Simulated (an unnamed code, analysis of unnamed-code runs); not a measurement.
## Ni on the Ga site in GaP: charge-transition level, PBE

Subject: Ni on the Ga site in GaP. Wanted: its charge-transition level, in one set-up (PBE, 64-site cell, PBE lattice, 420 eV, k: the single point 1/4 1/4 1/4 then 2x2x2 shifted 0.5 0.5 0.5, electronic dielectric constant). The model is a cell of 64 host atoms with 1 Ga taken out and 1 Ni put in. The level is the Fermi energy at which two charge states have equal formation energy, after a correction for the images of the charge.

Measured beforehand: (0/-1) level above the valence-band top: 0.62 eV, by photoconductivity photoresponse (value called somewhat questionable) (quoted in “Electronic structure of transition-atom impurities in GaP”, 1985, V. A. Singh and Alex Zunger, quoting earlier work (1982)). (-1/-2) level above the valence-band top: 1.55 eV, by photocapacitance (quoted in “Electronic structure of transition-atom impurities in GaP”, 1985, V. A. Singh and Alex Zunger, quoting earlier work (1981)). The runs below try to reproduce this.

Program: the unnamed code. Level of theory: plane-wave PAW DFT, PBE; relaxation of all atoms of a defect supercell. Results are calculated unless marked as measured.

### 1. Set-up

The cell holds 64 atoms: 31 Ga, 32 P and 1 Ni. Its edges and angles: a = 11.010 Å, b = 11.010 Å, c = 11.010 Å, α = 90.0°, β = 90.0°, γ = 90.0°. It derives from GaP (space group F-43m). Nearest the centre at fractional (0.500, 0.500, 0.500): Ni57 at 0.00 Å, P16 at 2.38 Å, P38 at 2.38 Å, P23 at 2.38 Å, P61 at 2.38 Å, Ga28 at 3.89 Å, Ga19 at 3.89 Å, Ga12 at 3.89 Å.

The host's primitive cell comes from a first run (plane-wave PAW DFT, PBE; relaxation of the host's cell and atoms): vectors of 3.893, 3.893 and 3.893 Å. That is 20.86 Å³ an atom, 3.0 % over the diffraction cell's volume. The supercell is built on it.

### 2. Relaxation, charge 0

Every later number rests on the structure around the defect, so the atoms are relaxed at the host's lattice first.

Contents of relax0/input.yaml:

```yaml
relax:
  f_tol: 0.02
  max_steps: 80
  random_displacement: { amplitude: 0.05, seed: 221 }
crystal:
  lattice:
    - [11.01025646, 0.0, 0.0]
    - [0.0, 0.0, -11.01025646]
    - [0.0, 11.01025646, 0.0]
  atoms:
    - { symbol: Ga, position: [0.0, 0.0, 0.0] }
    - { symbol: Ga, position: [0.0, 0.25, 0.25] }
    - { symbol: Ga, position: [0.25, 0.0, 0.25] }
    - { symbol: Ga, position: [0.25, 0.25, 0.0] }
    - { symbol: P, position: [0.125, 0.125, 0.125] }
    - { symbol: P, position: [0.125, 0.375, 0.375] }
    - { symbol: P, position: [0.375, 0.125, 0.375] }
    - { symbol: P, position: [0.375, 0.375, 0.125] }
    - { symbol: Ga, position: [0.0, 0.0, 0.5] }
    - { symbol: Ga, position: [0.0, 0.25, 0.75] }
    - { symbol: Ga, position: [0.25, 0.0, 0.75] }
    - { symbol: Ga, position: [0.25, 0.25, 0.5] }
    - { symbol: P, position: [0.125, 0.125, 0.625] }
    - { symbol: P, position: [0.125, 0.375, 0.875] }
    - { symbol: P, position: [0.375, 0.125, 0.875] }
    - { symbol: P, position: [0.375, 0.375, 0.625] }
    - { symbol: Ga, position: [0.0, 0.5, 0.0] }
    - { symbol: Ga, position: [0.0, 0.75, 0.25] }
    - { symbol: Ga, position: [0.25, 0.5, 0.25] }
    - { symbol: Ga, position: [0.25, 0.75, 0.0] }
    - { symbol: P, position: [0.125, 0.625, 0.125] }
    - { symbol: P, position: [0.125, 0.875, 0.375] }
    - { symbol: P, position: [0.375, 0.625, 0.375] }
    - { symbol: P, position: [0.375, 0.875, 0.125] }
    - { symbol: Ga, position: [0.0, 0.5, 0.5] }
    - { symbol: Ga, position: [0.0, 0.75, 0.75] }
    - { symbol: Ga, position: [0.25, 0.5, 0.75] }
    - { symbol: Ga, position: [0.25, 0.75, 0.5] }
    - { symbol: P, position: [0.125, 0.625, 0.625] }
    - { symbol: P, position: [0.125, 0.875, 0.875] }
    - { symbol: P, position: [0.375, 0.625, 0.875] }
    - { symbol: P, position: [0.375, 0.875, 0.625] }
    - { symbol: Ga, position: [0.5, 0.0, 0.0] }
    - { symbol: Ga, position: [0.5, 0.25, 0.25] }
    - { symbol: Ga, position: [0.75, 0.0, 0.25] }
    - { symbol: Ga, position: [0.75, 0.25, 0.0] }
    - { symbol: P, position: [0.625, 0.125, 0.125] }
    - { symbol: P, position: [0.625, 0.375, 0.375] }
    - { symbol: P, position: [0.875, 0.125, 0.375] }
    - { symbol: P, position: [0.875, 0.375, 0.125] }
    - { symbol: Ga, position: [0.5, 0.0, 0.5] }
    - { symbol: Ga, position: [0.5, 0.25, 0.75] }
    - { symbol: Ga, position: [0.75, 0.0, 0.75] }
    - { symbol: Ga, position: [0.75, 0.25, 0.5] }
    - { symbol: P, position: [0.625, 0.125, 0.625] }
    - { symbol: P, position: [0.625, 0.375, 0.875] }
    - { symbol: P, position: [0.875, 0.125, 0.875] }
    - { symbol: P, position: [0.875, 0.375, 0.625] }
    - { symbol: Ga, position: [0.5, 0.5, 0.0] }
    - { symbol: Ga, position: [0.5, 0.75, 0.25] }
    - { symbol: Ga, position: [0.75, 0.5, 0.25] }
    - { symbol: Ga, position: [0.75, 0.75, 0.0] }
    - { symbol: P, position: [0.625, 0.625, 0.125] }
    - { symbol: P, position: [0.625, 0.875, 0.375] }
    - { symbol: P, position: [0.875, 0.625, 0.375] }
    - { symbol: P, position: [0.875, 0.875, 0.125] }
    - { symbol: Ni, position: [0.5, 0.5, 0.5], spin: 3.0 }
    - { symbol: Ga, position: [0.5, 0.75, 0.75] }
    - { symbol: Ga, position: [0.75, 0.5, 0.75] }
    - { symbol: Ga, position: [0.75, 0.75, 0.5] }
    - { symbol: P, position: [0.625, 0.625, 0.625] }
    - { symbol: P, position: [0.625, 0.875, 0.875] }
    - { symbol: P, position: [0.875, 0.625, 0.875] }
    - { symbol: P, position: [0.875, 0.875, 0.625] }
  host:
    repeats: [2, 2, 2]
    atoms:
      - { symbol: Ga, position: [0.0, 0.0, 0.0] }
      - { symbol: Ga, position: [0.0, 0.5, 0.5] }
      # ... 6 more atoms of the perfect host
basis:
  ecutwfc: 420
  xc_grid: 2
hamiltonian:
  xc: pbe
kpoints:
  mp_grid: { grid: [1, 1, 1], shift: [0.25, 0.25, 0.25] }
magnetization:
  spin_polarized: true
  initial_magnetization: 3
  spin_locking: { lock_magnetization: hard }
scf:
  occupations: { method: fermi_dirac, width: 0.01 }
  max_iter: 100
output:
  forces: true
  charged_corrections:
    epsilon: 10.62
    static_epsilon: 12.85
    defect_position: [0.5, 0.5, 0.5]
checkpoint:
  write: "../relax0.run"
  compress: false
  write_wavefunctions: true
  write_every: 100000
```

Started as:

```
> dft run input.yaml --threads 32 --pin off --max-ram 84787MiB --backend cuda --events-out ev --progress --plain --runs-dir out --max-vram 78GiB
```

Numbers of over 12 decimals in the logs are rounded to 6 here.

The log of the run:

```text
[... repeated set-up lines and file paths are left out, and long positions are rounded to six places ...]
Warning: where an SCF of this run starts from atoms to list the orders of its open shells, Ni (site 56, from 0) starts with 2.00 μB on its 3d shell, in the place of the 3.00 μB that the deck gives it: its open shells can hold no more by Hund's first rule. [...]
Engine: dft, aarch64-unknown-linux-gnu
Pseudopotentials: kind: paw
Pseudopotential: Ga, paw, valence charge 13, recommended cutoff 420 eV (normal), Ga.paw
Pseudopotential: P, paw, valence charge 5, recommended cutoff 420 eV (normal), P.paw
Pseudopotential: Ni, paw, valence charge 18, recommended cutoff 420 eV (normal), Ni.paw
Functional definition: PBE
  parameter kappa = 0.804
  parameter beta = 0.066725
  exchange = pbe_x(kappa = kappa, mu = beta*pi^2/3)
  correlation = pbe_c(beta = beta)
[...]
Crystal: 64 atoms, lattice volume = 1334.727 Å³
Basis set: ecut = 420 eV, 26001 PW (Γ), exchange–correlation on 150×150×150 points (8 copies of the dense FFT grid, shifted against one another)
Bands: 356, of which v1, the nominal top of the filled ones, is band 291 counted from 1 (290 counted from 0)
Symmetry: 1 space group operations
k-points: 1
Non-local potential: Ga, projectors of the file, l = 0: 2, l = 1: 2, l = 2: 3, l = 3: 1
Non-local potential: P, projectors of the file, l = 0: 2, l = 1: 2, l = 2: 2
Non-local potential: Ni, projectors of the file, l = 0: 3, l = 1: 2, l = 2: 3, l = 3: 1
PAW form: soft (Blöchl's): semilocal exchange-correlation on the pseudo side does not see the compensation charge
PAW one-centre angular grid: Ga, 590 points (default); XC on 64 Gauss nodes
PAW one-centre angular grid: P, 110 points (default); XC on 64 Gauss nodes
PAW one-centre angular grid: Ni, 590 points (default); XC on 64 Gauss nodes
Initial density: superposition of atomic densities (chi_scale 0.1, normalization cell)
Starting moments: Σ|m| = 3 μB on 1 of 64 sites
Initial wavefunctions: pseudopotential atomic-orbital guess
[...]
Functional: x = pbe(κ = 0.804, μ = 0.219515), c = pbe(β = 0.066725)
SCF iter   1: F=—  HF=-147326.593397 eV  |Δ(HF+E_count)|=         —  Δρ=2.27e-2 (↑2.25e-2 ↓2.27e-2)  dr2=3.02e1  dr2_m=2.12e-1  M=3.000 μB ∫|m|=3.010 μB  Hψ=2898
preconditioner: auto → Resta (q_TF=auto, 2.375 Å⁻¹)  ε∞=4.5  [insulator: Δε(μ)=0.590 eV  Ē_g=13.045 eV  σ=0.010 eV  W_gap=1.00  n_scr=304 (ndim 8)  ℏωp=24.3 eV  f_vac=0.000  D(μ)=0.00/eV (n_scr^D=0)  ε∞_Penn≈4.5]
spin=Collinear: Resta preconditioning applied to the charge; magnetization (m = ρ↑ − ρ↓) channel mixes plain (no charge-response kernel on spin).
SCF iter   2: F=—  HF=-147321.694809 eV  |Δ(HF+E_count)|=    4.90e0  Δρ=1.72e-2 (↑1.62e-2 ↓1.72e-2)  dr2=1.39e1  dr2_m=2.40e-1  M=3.000 μB ∫|m|=3.014 μB  Hψ=828
[...]
SCF iter  13: F=-147319.786561 eV  HF=-147319.786562 eV  |Δ(HF+E_count)|=   2.20e-7  Δρ=1.02e-5 (↑1.23e-6 ↓1.02e-5)  dr2=1.73e-6  dr2_m=2.57e-7  M=3.000 μB ∫|m|=3.082 μB  Hψ=1363
SCF 1 converged in 13 iterations: F = -147319.786561 eV  dr2 = 1.73e-6
  greatest PAW one-centre occupation: 1.001 electrons in one spin orbital (limit 2), on the Ni atom at site 56 (counted from 0), in its partial waves of l = 1
relax step   1: F+E_penalty+E_count = -147319.78656064 eV  Δ(F+E_penalty+E_count) = +0.000e0 eV  max|allowed force component| = 1.113e0 eV/Å  Δτ_max = 0.0000 Å  (13 SCF iters, dr2 threshold 1.00e-5 eV, accepted)
[... the SCF cycles and remarks between the steps are left out from here to the last step ...]
relax step   2: F+E_penalty+E_count = -147320.70796288 eV  Δ(F+E_penalty+E_count) = -9.214e-1 eV  max|allowed force component| = 4.243e-1 eV/Å  Δτ_max = 0.0962 Å  (8 SCF iters, dr2 threshold 7.75e-5 eV, accepted)
relax step   3: F+E_penalty+E_count = -147320.76816213 eV  Δ(F+E_penalty+E_count) = -6.020e-2 eV  max|allowed force component| = 3.332e-1 eV/Å  Δτ_max = 0.2000 Å  (10 SCF iters, dr2 threshold 1.12e-5 eV, accepted)
relax step   4: F+E_penalty+E_count = -147320.83519128 eV  Δ(F+E_penalty+E_count) = -6.703e-2 eV  max|allowed force component| = 2.499e-2 eV/Å  Δτ_max = 0.1343 Å  (8 SCF iters, dr2 threshold 1.61e-5 eV, accepted)
relax step   5: F+E_penalty+E_count = -147320.83520492 eV  Δ(F+E_penalty+E_count) = -1.364e-5 eV  max|allowed force component| = 2.498e-2 eV/Å  Δτ_max = 0.0000 Å  (5 SCF iters, accepted)
[...]
SCF iter   1: F=—  HF=-147320.832143 eV  |Δ(HF+E_count)|=         —  Δρ=8.20e-4 (↑6.83e-4 ↓8.20e-4)  dr2=1.21e-3  dr2_m=6.16e-3  M=3.000 μB ∫|m|=3.075 μB  Hψ=2017
[...]
SCF iter   2: F=—  HF=-147320.836082 eV  |Δ(HF+E_count)|=   3.94e-3  Δρ=2.94e-4 (↑2.47e-4 ↓2.94e-4)  dr2=2.70e-4  dr2_m=7.53e-4  M=3.000 μB ∫|m|=3.074 μB  Hψ=1404
SCF iter   3: F=—  HF=-147320.836725 eV  |Δ(HF+E_count)|=   6.43e-4  Δρ=1.32e-4 (↑1.32e-4 ↓1.07e-4)  dr2=4.29e-4  dr2_m=4.13e-6  M=3.000 μB ∫|m|=3.075 μB  Hψ=1405
SCF iter   4: F=—  HF=-147320.836591 eV  |Δ(HF+E_count)|=   1.34e-4  Δρ=2.00e-5 (↑1.31e-5 ↓2.00e-5)  dr2=9.08e-6  dr2_m=1.29e-6  M=3.000 μB ∫|m|=3.074 μB  Hψ=1297
SCF iter   5: F=—  HF=-147320.836594 eV  |Δ(HF+E_count)|=   3.31e-6  Δρ=9.54e-6 (↑3.52e-6 ↓9.54e-6)  dr2=1.79e-6  dr2_m=2.72e-7  M=3.000 μB ∫|m|=3.075 μB  Hψ=1297
SCF iter   6: F=—  HF=-147320.836595 eV  |Δ(HF+E_count)|=   6.81e-7  Δρ=3.92e-6 (↑9.89e-7 ↓3.92e-6)  dr2=2.35e-7  dr2_m=4.82e-8  M=3.000 μB ∫|m|=3.075 μB  Hψ=1293
SCF iter   7: F=—  HF=-147320.836595 eV  |Δ(HF+E_count)|=   8.76e-8  Δρ=1.25e-6 (↑1.17e-6 ↓1.25e-6)  dr2=3.86e-8  dr2_m=5.60e-9  M=3.000 μB ∫|m|=3.075 μB  Hψ=1367
SCF iter   8: F=-147320.836595 eV  HF=-147320.836595 eV  |Δ(HF+E_count)|=   3.27e-8  Δρ=8.55e-7 (↑5.65e-7 ↓8.55e-7)  dr2=2.25e-8  dr2_m=3.80e-10  M=3.000 μB ∫|m|=3.075 μB  Hψ=2158
SCF 6 converged in 8 iterations: F = -147320.836595 eV  dr2 = 2.25e-8
relax step   6: F+E_penalty+E_count = -147320.83659483 eV  Δ(F+E_penalty+E_count) = -1.390e-3 eV  max|allowed force component| = 9.181e-3 eV/Å  Δτ_max = 0.0108 Å  (8 SCF iters, accepted)
[...]
NSCF: frozen V_eff on 1 k-points
the band table was solved once a step of the walk had ended and its energy, with any forces and stress, was formed, with the checks that follow a solve (3126 applications of the Hamiltonian). They found nothing against the state; [...]
SCF converged after 8 iterations
Stability checked in part: among states of this total moment the steps that led to this state did not find it unstable. No probe was made; neither looks for a lower state of another moment (fixed_total_moment; see scf.lower_state_search)
Magnetization: 3.0000 μB (292.0000 up, 289.0000 down)
Absolute magnetization: 3.0770 μB (∫|ρ↑−ρ↓|, with the PAW one-centre terms)
Spin contamination: 0.0081 ħ² per cell (⟨S²⟩ above its minimum at these occupations)
Per-site moments (μB) at R_I (Å): [(0.00150335, 0.982536), (0.00114248, 0.982711), (0.00114507, 0.982409), [... 6 left out ...]
Free energy (F): -147320.836595 eV
Harris-Foulkes:  -147320.836595 eV  (|F-HF|=2.22e-8)
Internal energy: -147320.836595 eV  (E = F + TS)
E sigma→0 (E₀):  -147320.836595 eV
Fermi energy:    6.758786 (↑ 7.580729, ↓ 6.583721) eV
--- Per-component energies (eV) ---
  E_band       = -2466.453131
  E_kinetic    = 6090.692866
  E_local      = -74328.815971  (includes V_loc(G=0)·N_el)
  E_nonlocal   = 14889.976926
  E_hartree    = 34122.948888
  E_xc         = -4182.053620
  E_vxc        = -3835.527362  (∫ρ·V_xc dr)
  E_paw        = -81511.788616  (= ΣΔE_a)
  E_vpaw       = -13528.685943  (= ΣTr[D̂ρ^β])
  E_aug_tail   = -0.002164  (compensation charges beyond the density's cutoff)
  E_ewald      = -42401.794904
  E_smearing   = -0.000000  (= −TS)
  E_closure    = 0.000000  (closes the sum)
  Σ components = -147320.836595   (vs F -147320.836595, Δ=0.00e0)
--- Forces (eV/Å), atoms counted from 1 ---
  atom   1  Ga     0.00013250    -0.00109156    -0.00235381
  atom   2  Ga    -0.00178489    -0.00387143     0.00071882
  [... 4 atoms left out ...]
  [... 58 more lines of this table ...]
  max |Σ_I F_I| component: 8.67e-6 eV/Å
--- Band table (eV) ---
  k-point 0 ↑: bands = ["-97.4753", "-57.9595", "-57.7917", "-57.7908", "-7.8960", "-7.8952", "-7.8951", "-7.8874", "-7.8844", "-7.8843", [... rest cut ...]
  k-point 0 ↓: bands = ["-96.1895", "-56.6429", "-56.5696", "-56.5691", "-7.8940", "-7.8926", "-7.8925", "-7.8828", "-7.8810", "-7.8809", [... rest cut ...]
--- Relaxed structure (6 steps of the walk, 6 accepted, 0 SCFs on fresh bases) ---
  F+E_penalty+E_count = -147320.83659483 eV   max|allowed force component| = 9.181e-3 eV/Å
  atoms:
    - { symbol: Ga, position: [0.000868, 0.000233, 0.000300] }
    - { symbol: Ga, position: [0.001468, 0.250766, 0.250756] }
    [... 4 atoms left out ...]
  [... 58 more lines of this table ...]
```

It took 11 s on 1 × NVIDIA GB200 with 32 threads of Arm Neoverse V2, shared host; peak memory 2 GiB.

The steps of the relaxation:

```csv
step,energy less that of the first step (eV),largest force component (eV/Å)
1,0.0000,1.1134
2,-0.9214,0.4243
3,-0.9816,0.3332
4,-1.0486,0.0250
5,-1.0486,0.0250
6,-1.0500,0.0092
```

The atoms that moved most (Å, from the sites as typed, ahead of the random displacement, the mean shift of all atoms taken out):

```
atom      dx      dy      dz  length
 P61  -0.093  -0.093   0.093   0.161
 P23   0.065   0.065   0.049   0.105
 P16   0.065  -0.049  -0.066   0.105
 P38  -0.049   0.065  -0.065   0.104
Ga58   0.006  -0.034   0.034   0.049
Ga59  -0.034  -0.033  -0.007   0.048
Ga60  -0.034   0.007   0.033   0.048
Ga12   0.026   0.018  -0.027   0.041
```

Neighbours of Ni57 at the end:

```csv
atom,distance (Å)
P61,2.260
P38,2.267
P16,2.268
P23,2.268
Ga34,3.825
Ga12,3.825
Ga19,3.825
Ga42,3.867
Ga51,3.867
Ga44,3.868
Ga50,3.868
Ga28,3.868
Ga27,3.870
Ga58,3.876
Ga59,3.876
Ga60,3.876
```

This step gave:

| Quantity | Value |
| --- | --- |
| free energy | -147320.8366 eV |
| total moment | 3 μB |
| integral of the absolute spin density | 3.077 μB |
| spin contamination | 0.008129 |

[end of part 1 of 2]

[Logs are printed without paths, hosts, clocks, repeated set-up lines and the standing remarks that a program may print on its own settings, such as how far it seeks lower states.]

[Hosts, paths, dates, database ids (printed as entryN), source tags and the programs' standing remarks are cut or masked in the printed files.]

[For some hosts the program warned that the k-mesh of the response run may be too coarse for force constants and the static dielectric constant; such warnings are not shown here.]
